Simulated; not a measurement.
## Relaxing an invented GaNiC6N6 structure

Method: DFT PBE, scalar-relativistic, plane waves, PAW. Cutoff 420 eV, Gaussian smearing, Γ-centred meshes. Cell and atoms relax first on a coarse mesh and then on a finer one. In between, the cell is made exact in the group found at 0.06 Å. In metals the finer mesh still leaves noise of several meV/atom or more. The steps can't lower the symmetry of their start. Collinear spin, starting moments Ni 2.0 μB.

Recipe of this trial structure of GaNiC6N6: cyanide-bridged rock-salt net of two metals, 0 guest cations a cell (Fm-3m, No. 225). The dimensions are guesses.

```yaml
crystal:
  lattice:
    - [0.00000, 5.07200, 5.07200]
    - [5.07200, 0.00000, 5.07200]
    - [5.07200, 5.07200, 0.00000]
  atoms:
    - { symbol: Ga, position: [0.50000, 0.50000, 0.50000] }
    - { symbol: Ni, position: [0.00000, 0.00000, 0.00000] }
    - { symbol: C, position: [0.81102, 0.18898, 0.18898] }
    - { symbol: C, position: [0.18898, 0.81102, 0.18898] }
    - { symbol: C, position: [0.18898, 0.18898, 0.81102] }
    - { symbol: C, position: [0.18898, 0.81102, 0.81102] }
    - { symbol: C, position: [0.81102, 0.18898, 0.81102] }
    - { symbol: C, position: [0.81102, 0.81102, 0.18898] }
    - { symbol: N, position: [0.69568, 0.30432, 0.30432] }
    - { symbol: N, position: [0.30432, 0.69568, 0.30432] }
    - { symbol: N, position: [0.30432, 0.30432, 0.69568] }
    - { symbol: N, position: [0.30432, 0.69568, 0.69568] }
    - { symbol: N, position: [0.69568, 0.30432, 0.69568] }
    - { symbol: N, position: [0.69568, 0.69568, 0.30432] }
```

Energies over the elements count from the elements' standard structures at the same level (N₂ as a molecule), with no fitted energy shifts.

Problem. What does it relax into?

Solution. The symmetry stays Fm-3m (No. 225). The volume per atom grows by 4.9 %, from 18.6 to 19.6 Å³. The shortest distance goes from 1.17 Å (C–N) to 1.16 Å (C–N). Conventional cell: a = 10.307 Å. Ga is surrounded by 6 N at 2.04 Å; around Ni lie 6 C at 1.95 Å; around C lie 1 N at 1.16 Å and 1 Ni at 1.95 Å; N has 1 C at 1.16 Å and 1 Ga at 2.04 Å.

```
CELL_PARAMETERS angstrom
0.00000 5.15343 5.15343
5.15343 0.00000 5.15343
5.15343 5.15343 0.00000
ATOMIC_POSITIONS crystal
Ga 0.50000 0.50000 0.50000
Ni 0.00000 0.00000 0.00000
C 0.81054 0.18946 0.18946
C 0.18946 0.81054 0.18946
C 0.18946 0.18946 0.81054
C 0.18946 0.81054 0.81054
C 0.81054 0.18946 0.81054
C 0.81054 0.81054 0.18946
N 0.69770 0.30230 0.30230
N 0.30230 0.69770 0.30230
N 0.30230 0.30230 0.69770
N 0.30230 0.69770 0.69770
N 0.69770 0.30230 0.69770
N 0.69770 0.69770 0.30230
```

Problem. How does it come out in energy, and is it a metal?

Solution. The energy over the elements is +0.43 eV/atom. The gap on the 6×6×6 mesh of the 14-atom cell is 0 eV (a metal). The net moment per atom is 0.07 μB and the moment by site is Ni 0.6 μB.

The separate elements lie lower, so it is unstable against them.

The last run used collinear spin and Gaussian smearing of 0.10 eV. The reference form of C is held partly by dispersion forces, which this level lacks. The magnetic state reached may not be the lowest. Symmetry constrained the relaxation, so the result can be a saddle point. In all, the 3 runs took 3.2 min on 1 thread of Intel(R) Xeon(R) Platinum 8488C (Sapphire Rapids) (shared host). Site moments count only spheres around the atoms; the net moment includes the space between them.
